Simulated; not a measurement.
# N started on an Al site in wurtzite AlN, 96 atoms, charge 0

All numbers come from an electronic-structure code (PAW, plane waves, no spin–orbit coupling) at the single k point (¼, ¼, ¼) without its symmetry partners. The atoms were relaxed with PBEsol in a fixed cell; other functionals are single points on those atoms unless said otherwise. The valence top and gap of the host come from its small cell on a dense mesh, with the band extrema sought between the mesh points, lined up by the mean potential, PBEsol gap 4.09 eV, HSE06 gap 5.54 eV.

Relaxed structure:

```cif
data_structure
_symmetry_space_group_name_H-M 'P 1'
_symmetry_Int_Tables_number 1
_cell_length_a 9.3414
_cell_length_b 10.7866
_cell_length_c 9.9671
_cell_angle_alpha 90.000
_cell_angle_beta 90.000
_cell_angle_gamma 90.000
_cell_volume 1004.30
loop_
_atom_site_label
_atom_site_type_symbol
_atom_site_fract_x
_atom_site_fract_y
_atom_site_fract_z
_atom_site_occupancy
Al1 Al 0.16700 0.08375 0.24888 1
Al2 Al 0.16577 0.08252 0.74862 1
Al3 Al 0.99992 0.33370 0.24899 1
Al4 Al 0.99996 0.33340 0.74871 1
Al5 Al 0.49992 0.08332 0.24852 1
Al6 Al 0.49994 0.08158 0.74920 1
Al7 Al 0.33497 0.33404 0.25398 1
Al8 Al 0.32609 0.32918 0.74588 1
Al9 Al 0.16699 0.58307 0.24814 1
Al10 Al 0.16567 0.58390 0.74934 1
Al11 Al 0.99990 0.83351 0.24842 1
Al12 Al 0.99993 0.83315 0.74883 1
Al13 Al 0.83282 0.08376 0.24892 1
Al14 Al 0.83412 0.08256 0.74862 1
Al15 Al 0.66476 0.33417 0.25384 1
Al16 Al 0.67374 0.32919 0.74603 1
Al17 Al 0.49997 0.58192 0.25353 1
Al18 Al 0.49992 0.59031 0.74533 1
Al19 Al 0.33330 0.83258 0.24872 1
Al20 Al 0.33267 0.83373 0.74850 1
Al21 Al 0.83287 0.58310 0.24815 1
Al22 Al 0.83418 0.58389 0.74929 1
Al23 Al 0.66651 0.83263 0.24873 1
Al24 Al 0.66719 0.83377 0.74851 1
Al25 Al 0.99994 0.16780 0.49746 1
Al26 Al 0.99994 0.16661 0.99928 1
Al27 Al 0.33340 0.16452 0.49810 1
Al28 Al 0.33376 0.16676 0.99872 1
Al29 Al 0.16626 0.41779 0.49805 1
Al30 Al 0.16708 0.41668 0.99874 1
Al31 Al 0.99996 0.66686 0.49777 1
Al32 Al 0.99992 0.66679 0.99919 1
Al33 Al 0.66643 0.16465 0.49813 1
Al34 Al 0.66614 0.16678 0.99877 1
Al35 Al 0.49992 0.41648 0.00028 1
Al36 Al 0.33187 0.66748 0.49774 1
Al37 Al 0.33340 0.66595 0.99835 1
Al38 Al 0.16556 0.91670 0.49813 1
Al39 Al 0.16679 0.91658 0.99890 1
Al40 Al 0.83352 0.41782 0.49805 1
Al41 Al 0.83277 0.41672 0.99876 1
Al42 Al 0.66813 0.66756 0.49775 1
Al43 Al 0.66648 0.66596 0.99833 1
Al44 Al 0.49995 0.91516 0.49751 1
Al45 Al 0.49993 0.91615 0.99916 1
Al46 Al 0.83425 0.91677 0.49816 1
Al47 Al 0.83309 0.91659 0.99887 1
N1 N 0.99993 0.16681 0.18981 1
N2 N 0.99995 0.16716 0.68938 1
N3 N 0.33371 0.16752 0.18914 1
N4 N 0.33383 0.16484 0.68964 1
N5 N 0.16767 0.41626 0.18904 1
N6 N 0.16609 0.41784 0.68965 1
N7 N 0.99994 0.66665 0.18945 1
N8 N 0.99992 0.66680 0.68933 1
N9 N 0.66617 0.16754 0.18920 1
N10 N 0.66608 0.16492 0.68966 1
N11 N 0.49987 0.41669 0.18979 1
N12 N 0.49997 0.41532 0.66734 1
N13 N 0.33394 0.66585 0.18856 1
N14 N 0.33173 0.66659 0.68936 1
N15 N 0.16682 0.91675 0.18930 1
N16 N 0.16619 0.91643 0.68963 1
N17 N 0.83221 0.41633 0.18907 1
N18 N 0.83375 0.41774 0.68966 1
N19 N 0.66597 0.66588 0.18855 1
N20 N 0.66813 0.66662 0.68933 1
N21 N 0.49990 0.91632 0.18962 1
N22 N 0.49994 0.91551 0.68923 1
N23 N 0.83303 0.91676 0.18929 1
N24 N 0.83369 0.91647 0.68965 1
N25 N 0.16552 0.08226 0.43967 1
N26 N 0.16675 0.08357 0.93944 1
N27 N 0.99981 0.33459 0.43969 1
N28 N 0.99992 0.33332 0.93941 1
N29 N 0.49996 0.08161 0.43942 1
N30 N 0.49996 0.08281 0.93960 1
N31 N 0.32231 0.32704 0.44171 1
N32 N 0.33501 0.33396 0.93501 1
N33 N 0.16591 0.58396 0.43908 1
N34 N 0.16637 0.58322 0.93954 1
N35 N 0.99987 0.83298 0.43933 1
N36 N 0.99993 0.83336 0.93956 1
N37 N 0.83430 0.08234 0.43970 1
N38 N 0.83308 0.08360 0.93944 1
N39 N 0.67741 0.32719 0.44163 1
N40 N 0.66484 0.33399 0.93515 1
N41 N 0.50003 0.59709 0.44010 1
N42 N 0.49994 0.58116 0.93456 1
N43 N 0.33148 0.83448 0.43952 1
N44 N 0.33341 0.83278 0.93924 1
N45 N 0.83399 0.58398 0.43908 1
N46 N 0.83345 0.58322 0.93949 1
N47 N 0.66839 0.83458 0.43952 1
N48 N 0.66643 0.83280 0.93924 1
N49 N 0.49994 0.41585 0.53364 1
```

Chemical potentials μ are those of reference phases of the elements at zero temperature by the same functional (the usual solids, diamond for C, grey Sn, and the molecules H2, N2, O2, F2, Cl2, Br2 and S8).

| functional | E(defect) − E(host) − Σ nμ + q·E_VBM (eV) | monopole (eV) | alignment (eV) | formation energy at E_F = VBM (eV) | moment (μB) | wall time, shared host |
| --- | --- | --- | --- | --- | --- | --- |
| PBEsol | 9.53 | 0.00 | 0.00 | 9.53 | 0 (no spin) | 5.8 s on NVIDIA GB200 (relaxation) |
| HSE06 | 11.09 | 0.00 | 0.00 | 11.09 | 0 (no spin) | 13 s on NVIDIA GB200 |

HSE06 one-electron levels near the gap (the ten most localised at most), from the host's valence top:

```tsv
level (eV)	spin	filling	atoms sharing it	element of the atom with most weight
-0.15	both	2.00	26.8	N
-0.07	both	2.00	17.8	N
1.47	both	2.00	7.3	N
3.69	both	0.00	4.6	N
3.80	both	0.00	4.7	N
```

All elements are taken at their own reference at once; growth conditions shift these energies, within the limits that competing phases set.

One k point and a cell of this size can leave errors of several tenths of an eV in such numbers.
